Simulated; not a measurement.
The elements of this relaxed trial crystal are hidden behind letters.

```
lattice vectors (Å)
   1.5933    0.9199    6.0456
  -1.5933    0.9199    6.0456
   0.0000   -1.8398    6.0456
fractional positions
X 0.7822 0.7822 0.7822
X 0.2822 0.2822 0.2822
Z 0.6181 0.6181 0.6181
Z 0.3965 0.3965 0.3965
Z 0.1708 0.1708 0.1708
```

Method: DFT PBE, scalar-relativistic, plane waves, PAW. The final run on the 5-atom cell used 420 eV, a Γ-centred 12×12×12 mesh, 0.02 eV smearing and no spin polarisation.

```
Space group                                 : R3m (No. 160)
Conventional cell                           : a = 3.187 Å, c = 18.137 Å
Volume per atom                             : 10.63 Å³
Density                                     : 5.85 g/cm³
Formation energy                            : −1.744 eV/atom
Gap on the 12×12×12 mesh of the 5-atom cell : 1.73 eV
```

Energies are uncorrected and count from the elements' standard states at the same level.

Q: X is a p-block element of period 4 and Z is a p-block element of period 2. Which elements are they?

A: X = Ga, Z = O, so the formula is Ga2O3. Density times volume gives a mean mass of 5.85 × 10.63/1.6605 = 37.4 u per atom, and this set has 37.5 u. Ga on its first site is surrounded by 6 O at 2.07–2.10 Å; Ga on its second site is surrounded by 3 O at 1.84 Å and 2 O at 2.02–2.07 Å; O on its first site is surrounded by 3 Ga at 1.84 Å; 2 more sites not described. Other sets within the hints have nearly the same mass, so mass alone doesn't settle it; this one was computed.

Kohn–Sham gaps at this level usually fall short of measured ones. Symmetry constrained the relaxation, so the result can be a saddle point.

Wall time of the runs with 5 atoms in the input, where recorded: PBE single point, 2.4 s; PBE cell relaxation, 35 s. They ran on one thread of Intel Xeon 6975P-C (Granite Rapids). Launch command: `dft run input.yaml --threads 1 --pin off --max-ram 3072MiB --backend cpu --events-out ev --progress --plain --runs-dir out`. The times give a sense of scale, and aren't a controlled comparison. The hosts were shared with other jobs. The program was a development build.
